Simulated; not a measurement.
A crystal relaxed with r2SCAN in a plane-wave code has space group P-4m2 (No. 115) and a = 3.994 Å, c = 5.800 Å.

| atom | site | x | y | z |
| --- | --- | --- | --- | --- |
| B | 1a | 0.0000 | 0.0000 | 0.0000 |
| Sb | 2g | 0.0000 | 0.5000 | 0.2173 |
| Xx | 1c | 0.5000 | 0.5000 | 0.5000 |

r2SCAN gives an indirect gap of 0.01 eV, from Γ to M; the least direct gap is 0.10 eV at Γ. (This is within a few times the smearing of 0.02 eV, so the filling near the edges can be smeared.) The HSE06 gap is indirect, 0.35 eV (Γ to M), below the direct gap of 0.53 eV at Γ. PBE gives no gap: the lowest nominally empty band dips 0.17 eV below the top of the last filled one (its bottom at M, the top at Γ), so the cell is a metal or semimetal at this level. Meshes: r2SCAN 6×6×4, HSE06 4×4×4, PBE 6×6×4.

Q: Which element is Xx?
A. In
B. Tl
C. Ga
D. Al

A: C. Xx is Ga: GaBSb2, ordered on the zincblende lattice (P-4m2) with 4 atoms a cell. B is surrounded by 4 Sb at 2.36 Å; Sb is surrounded by 2 B at 2.36 Å and 2 Ga at 2.58 Å; Ga is surrounded by 4 Sb at 2.58 Å.

All values are calculated for a non-magnetic cell, which may be hypothetical.

No spin-orbit coupling is included; it can move band edges with weight on the heavy atoms by tenths of an eV.

The meshes of the hybrids are coarse, so their gaps aren't converged to the digits shown.

Wall times with 4 atoms in the input: PBE band structure, 16 s; r2SCAN single point, 19 s; PBE relaxation, 40 s; r2SCAN relaxation, 67 s; HSE06 single point, 3 min. They ran on 2 threads (processor not recorded). Launch command: `dft run input.yaml --threads 2 --pin off --max-ram 2211MiB --backend cpu --events-out ev --progress --plain --runs-dir out`. This isn't a like-for-like benchmark. The program was a development build.
